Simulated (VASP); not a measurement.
Set up this calculation in VASP 6.6.1, as the native input.

```yaml
Task: single point
Functional: PBE0
Potentials_or_basis: VASP PAW PBE potentials, release 64 (F_s, C_s)
Cutoff: 400 eV
k_mesh: 1 × 1 × 1
Occupations: gaussian, width 0.01 eV
Spin: no spin polarisation
Grid_for_exact_exchange_PRECFOCK: Fast
Exchange_at_q_=_0: truncated
Further_INCAR_settings: ALGO = Normal; EDIFF = 1e-06
```

The system is F4C, in a box.

```xyz
5
Lattice="12.0000 0.0000 0.0000 0.0000 11.0000 0.0000 0.0000 0.0000 11.0000" Properties=species:S:1:pos:R:3 pbc="T T T"
F     5.0092    5.3378    6.5118
F     7.0168    4.8112    5.9425
F     5.3953    4.5265    4.5561
F     6.0559    6.5155    5.0456
C     5.8693    5.2978    5.5140
```

One way to write it, as run:

POSCAR

```
CF4
1.0
   12.0000000000      0.0000000000      0.0000000000
    0.0000000000     11.0000000000      0.0000000000
    0.0000000000      0.0000000000     11.0000000000
F C
4 1
Direct
    0.4174333300      0.4852545500      0.5919863600
    0.5847333300      0.4373818200      0.5402227300
    0.4496083300      0.4115000000      0.4141954500
    0.5046583300      0.5923181800      0.4586954500
    0.4891083300      0.4816181800      0.5012772700
```

INCAR.step1

```
SYSTEM = CF4
  PREC = Accurate
  ENCUT = 400
  EDIFF = 1E-5
  ISMEAR = 0
  SIGMA = 0.01
  LREAL = .False.
  LASPH = .True.
  NELM = 60
  ALGO = Normal
  ISIF = 2
  LWAVE = .True.
  LCHARG = .False.
  GGA = PE
```

INCAR.step2

```
SYSTEM = CF4
  PREC = Accurate
  ENCUT = 400
  EDIFF = 1E-6
  ISMEAR = 0
  SIGMA = 0.01
  LREAL = .False.
  LASPH = .True.
  NELM = 60
  ALGO = Normal
  ISIF = 2
  LWAVE = .False.
  LCHARG = .False.
  GGA = PE
  LHFCALC = .True.
  AEXX = 0.25
  PRECFOCK = Fast
  HFRCUT = -1
  ISTART = 1
```

KPOINTS

```
Automatic mesh
0
Gamma
  1 1 1
  0 0 0
```

Potentials or basis: VASP PAW PBE potentials, release 64 (F_s, C_s).

The run is started by

```console
$ cat potpaw_PBE.64/F_s/POTCAR potpaw_PBE.64/C_s/POTCAR > POTCAR
$ cp INCAR.step1 INCAR
$ mpirun -np 1 vasp_gam > vasp.out
$ cp INCAR.step2 INCAR
$ mpirun -np 1 vasp_gam > vasp.out
```

It gave:

The largest force is 1.943 eV/Å and the gap between the frontier levels is 12.43 eV.

Caveat: the PAW data sets were made with another functional, which shifts forces and pressure a little.

It took 110 s on 1 thread of Intel(R) Xeon(R) Platinum 8488C (Sapphire Rapids), on a shared host, peak memory 0.76 GiB.
